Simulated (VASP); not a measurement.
Input of a VASP 6.6.1 run:

The input INCAR:

```
SYSTEM = N
PREC = Accurate
ENCUT = 400
EDIFF = 1E-6
ISMEAR = 0
SIGMA = 0.01
LREAL = .FALSE.
LASPH = .TRUE.
NELM = 100
ALGO = Normal
ISIF = 2
LWAVE = .FALSE.
LCHARG = .FALSE.
METAGGA = R2SCAN
LMIXTAU = .TRUE.
LUSE_VDW = .TRUE.
IVDW_NL = 2
BPARAM = 11.95
CPARAM = 0.0093
NBANDS = 12
ISYM = 0
```

File KPOINTS:

```
regular mesh
0
G
  1 1 1
  0 0 0
```

POSCAR

```
N                                       
1.0
   11.4414717937      0.0000000000      0.0000000000
    0.0000000000     11.9414717937      0.0000000000
    0.0000000000      0.0000000000     12.4414717937
  N             
     2
Selective dynamics
Direct
     0.5214622657000021    0.5159199176000016    0.4621639702999971   F   F   F
     0.4777975864411552    0.4920518644329004    0.5391389000487088   T   T   T
```

Potentials or basis: VASP PAW PBE potentials, release 64 (N).

Run with:

```bash
$ cat potpaw_PBE.64/N/POTCAR > POTCAR
$ mpirun -np 4 vasp_gam > vasp.out
```

Question: What does it give for the gap between the frontier levels?

Answer: 8.77 eV.

Question: Predict the largest force.

Answer: 0.911 eV/Å.

Forces in eV/Å, atoms in the order of the input:
```
N   -0.405 -0.236  0.781
N    0.405  0.236 -0.781
```

Caveat: the standard files for N, O and F lose accuracy on very short bonds; the PAW data sets were made with another functional, which shifts forces and pressure a little. r2SCAN opens gaps a little over a GGA but as a rule still falls short of measured ones.

Cost: the VASP run behind this (2 atoms in its input) needed 16 min (wall time) on 4 MPI ranks of Intel Xeon Platinum 8488C (Sapphire Rapids). The host was shared, so the time is rough.
